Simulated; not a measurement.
## How far do frozen cores hold at 0.4 of the volume?

The program under PBE, scalar-relativistic: all-electron LAPW against the default frozen-core PAW files and norm-conserving files, on the same cells and meshes. Each crystal is compressed to 0.4 of its own relaxed volume, with k spacings near 0.17 Å⁻¹ and smearing of 0.05 to 0.1 eV; spin polarisation is left out. The structure types needn't be the stable ones.

Question: For which of HfC (rocksalt), Sc (beta tin), LaAs (rocksalt), Re (hcp), K (beta tin), Hg (bcc), BaS (CsCl) does the PAW pressure depart most from LAPW, and by how much?

Answer: Re (hcp), by +1.21 %. All values:

```json
{"crystal": "HfC (rocksalt)", "V (Å³/atom)": "5.03", "P LAPW (GPa)": "1197", "PAW − LAPW (%)": "-0.06", "energy rise, PAW − LAPW (meV/atom)": "-12", "norm-conserving − LAPW (%)": "-0.34"}
{"crystal": "Sc (beta tin)", "V (Å³/atom)": "9.90", "P LAPW (GPa)": "164.9", "PAW − LAPW (%)": "-0.13", "energy rise, PAW − LAPW (meV/atom)": "2", "norm-conserving − LAPW (%)": "-0.54"}
{"crystal": "LaAs (rocksalt)", "V (Å³/atom)": "11.88", "P LAPW (GPa)": "302.5", "PAW − LAPW (%)": "0.32", "energy rise, PAW − LAPW (meV/atom)": "5", "norm-conserving − LAPW (%)": "-0.66"}
{"crystal": "Re (hcp)", "V (Å³/atom)": "5.98", "P LAPW (GPa)": "2200", "PAW − LAPW (%)": "1.21", "energy rise, PAW − LAPW (meV/atom)": "239", "norm-conserving − LAPW (%)": "0.98"}
{"crystal": "K (beta tin)", "V (Å³/atom)": "30.71", "P LAPW (GPa)": "14.70", "PAW − LAPW (%)": "0.00", "energy rise, PAW − LAPW (meV/atom)": "0", "norm-conserving − LAPW (%)": "-0.02"}
{"crystal": "Hg (bcc)", "V (Å³/atom)": "11.64", "P LAPW (GPa)": "291.6", "PAW − LAPW (%)": "-0.02", "energy rise, PAW − LAPW (meV/atom)": "3", "norm-conserving − LAPW (%)": "0.38"}
{"crystal": "BaS (CsCl)", "V (Å³/atom)": "11.33", "P LAPW (GPa)": "245.2", "PAW − LAPW (%)": "0.04", "energy rise, PAW − LAPW (meV/atom)": "2", "norm-conserving − LAPW (%)": "-0.33"}
```

Run times: 132 timed runs behind this needed 1.1 s to 2.4 min of wall time each (median 8.9 s), on one thread of various Arm Neoverse and Intel Xeon processors. Launch command: `dft run input.yaml --threads 1 --pin off --max-ram 2048MiB --backend cpu --events-out ev --progress --plain --runs-dir out`. The hosts were shared, and the program was a development build.
